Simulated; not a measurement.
**What a trial cell of SiGe3 relaxes into**

The calculation used an electronic-structure code, DFT PBE, scalar-relativistic, plane waves, PAW. Cutoff 420 eV, Γ-centred k mesh, Gaussian smearing, no spin polarisation in the final step.

The start puts SiGe3 on the BiF3 (D0_3) structure type (Fm-3m, No. 225), with Si in place of Bi, Ge in place of F, at a guessed volume.

```
Si Ge
1.0
     0.00000    3.38855    3.38855
     3.38855    0.00000    3.38855
     3.38855    3.38855    0.00000
Si Ge
1 3
Direct
  0.00000 0.00000 0.00000
  0.50000 0.50000 0.50000
  0.25000 0.25000 0.25000
  0.75000 0.75000 0.75000
```

Cell and atoms relax at zero pressure; the relaxation can't lower the symmetry of the start. After a coarse first stage the cell is made exact in the group found at 0.06 Å.

Formation energies are uncorrected and refer to the elements' standard structures at the same level.

Q: Which crystal results?

A: It keeps Fm-3m (No. 225). The result has the BiF3 (D0_3) structure. Conventional cell: a = 6.620 Å. Si has 8 Ge at 2.87 Å and 6 Ge at 3.31 Å; Ge on Wyckoff site b (1 atom of the primitive cell) is coordinated by 8 Ge at 2.87 Å and 6 Si at 3.31 Å; around Ge on Wyckoff site c (2 atoms of the primitive cell) lie 4 Ge at 2.87 Å, 4 Si at 2.87 Å and 6 Ge at 3.31 Å.

Space group Fm-3m (No. 225). a = 6.620 Å, b = 6.620 Å, c = 6.620 Å, α = 90.00°, β = 90.00°, γ = 90.00°
```
atom site symmetry x y z
  Si    4a m-3m  0.0000  0.0000  0.0000
  Ge    4b m-3m  0.5000  0.0000  0.0000
  Ge    8c      -43m  0.2500  0.7500  0.7500
```

Q: What are its volume, energy, density and gap?

A: The volume per atom is 18.13 Å³. The density is 5.63 g/cm³, the energy over the elements is 0.43 eV/atom and the gap on the 12×12×12 mesh is 0 eV (a metal).

The final run used a 12×12×12 mesh on its 4-atom cell and 0.10 eV smearing. The k mesh leaves about 4 meV/atom of noise in metals. A structure relaxed within its symmetry needn't be a true minimum. The steps took of the order of 50 core-seconds in all.

Cost: 3 runs of about 0.87 core-minutes in all, on Intel Xeon Platinum 8259CL (Skylake/Cascade Lake) (shared hosts).